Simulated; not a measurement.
**CoP, rocksalt type: two electronic states of one cell**

An SCF can end in more than one state. Here CoP, rocksalt type, a structure type of another compound, with these elements put in, is run from each state found earlier: which lies lowest, and what else changes?

Program: an electronic-structure code. Level of theory: DFT, PBE, with U_eff = 6.7 eV on Co d, plane waves, PAW. These are calculated values, not measurements.

## Step 1: Geometry

Symmetry: Fm-3m, No. 225, cubic system. The conventional cell has a = 4.849 Å, b = 4.849 Å, c = 4.849 Å, α = 90.00°, β = 90.00°, γ = 90.00°. Co (site symmetry m-3m) is surrounded by 6 P at 2.42 Å. Around P (site symmetry m-3m) lie 6 Co at 2.42 Å.

In its conventional cell, by symmetry (the run takes the cell typed in the input):

```cif
data_structure
_symmetry_space_group_name_H-M 'Fm-3m'
_symmetry_Int_Tables_number 225
_cell_length_a 4.8488
_cell_length_b 4.8488
_cell_length_c 4.8488
_cell_angle_alpha 90.000
_cell_angle_beta 90.000
_cell_angle_gamma 90.000
_cell_volume 114.00
loop_
_atom_site_label
_atom_site_type_symbol
_atom_site_symmetry_multiplicity
_atom_site_Wyckoff_symbol
_atom_site_fract_x
_atom_site_fract_y
_atom_site_fract_z
_atom_site_occupancy
Co1 Co 4 a 0.00000 0.00000 0.00000 1
P1 P 4 b 0.50000 0.00000 0.00000 1
```

The states: A, Co1 up, P2 down (collinear spin); B, Co1 up (collinear spin). Each run reads its own saved solution as saved_state.

## Step 2: Run from state A

Contents of input.yaml:

```yaml
crystal:
  lattice:
    - [0.0, 2.42439455, 2.42439455]
    - [2.42439455, 0.0, 2.42439455]
    - [2.42439455, 2.42439455, 0.0]
  atoms:
    - { symbol: Co, position: [0.0, 0.0, 0.0], spin: 4.0 }
    - { symbol: P, position: [0.5, 0.5, 0.5] }
kpoints:
  mp_grid: { grid: [8, 8, 8], shift: [0, 0, 0] }
magnetization:
  spin_polarized: true
scf:
  occupations: { method: fermi_dirac, width: 0.0109 }
  lower_state_search: "off"
  max_iter: 200
hamiltonian:
  pseudopotentials: { kind: paw }
  xc: pbe
  hubbard:
    projectors: all-electron-ortho-atomic
    sites: [{ species: Co, l: d, u_eff: 6.7 }]
basis:
  ecutwfc: 420
  fft_grid_basis: typed
output:
  forces: true
  stress: true
  eigenvalues: true
  bader: true
  populations: true
  elf: true
  write_potential: true
  volumetric_format: npy
  dos:
    e_range: [-12, 8]
    de: 0.05
    projected: { site_lists: { Co: [Co], P: [P] } }
checkpoint:
  read: saved_state
```

## Step 4: Run from state B

Edit input.yaml of step 2 so:

```diff
@@ -8,4 +8,16 @@
     - { symbol: P, position: [0.5, 0.5, 0.5] }
+  symmetry: { detect: false, time_reversal: true }
 kpoints:
   mp_grid: { grid: [8, 8, 8], shift: [0, 0, 0] }
+  band_path:
+    path:
+      - [0.0, 0.0, 0.0]
+      - [0.5, 0.0, 0.5]
+      - [0.625, 0.25, 0.625]
+      - [0.375, 0.375, 0.75]
+      - [0.0, 0.0, 0.0]
+      - [0.5, 0.5, 0.5]
+      - [0.5, 0.25, 0.75]
+      - [0.5, 0.0, 0.5]
+    npoints: 8
 magnetization:
```

(Steps that only read results are left out.)

Q: Predict the outcome of this session. Wanted: for each run, free energy; largest site moment; size of the net moment; gap; pressure; largest force.

The runs gave:

| state | free energy (meV/atom) | largest site moment (μB) | size of the net moment (μB/cell) | gap (eV) | pressure (GPa) | largest force (eV/Å) | SCF cycles |
| --- | --- | --- | --- | --- | --- | --- | --- |
| A | 132.0 | 1.49 | 0.99 | metal | 4.6 | 0.00 | 12 |
| B | 0.0 | 1.84 | 1.70 | metal | 7.7 | 0.00 | 16 |

What this shows: State B lies lowest, 132.0 meV per atom under state A. At the same volume their pressures differ by 3.1 GPa. Every run converged, so convergence alone does not show that a state is the lowest.

Time and hardware: of two timed runs behind this (inputs of 2 atoms), the shorter took 29 s of wall time and the longer 80 s, on one thread (processor not recorded). The program was a development build.
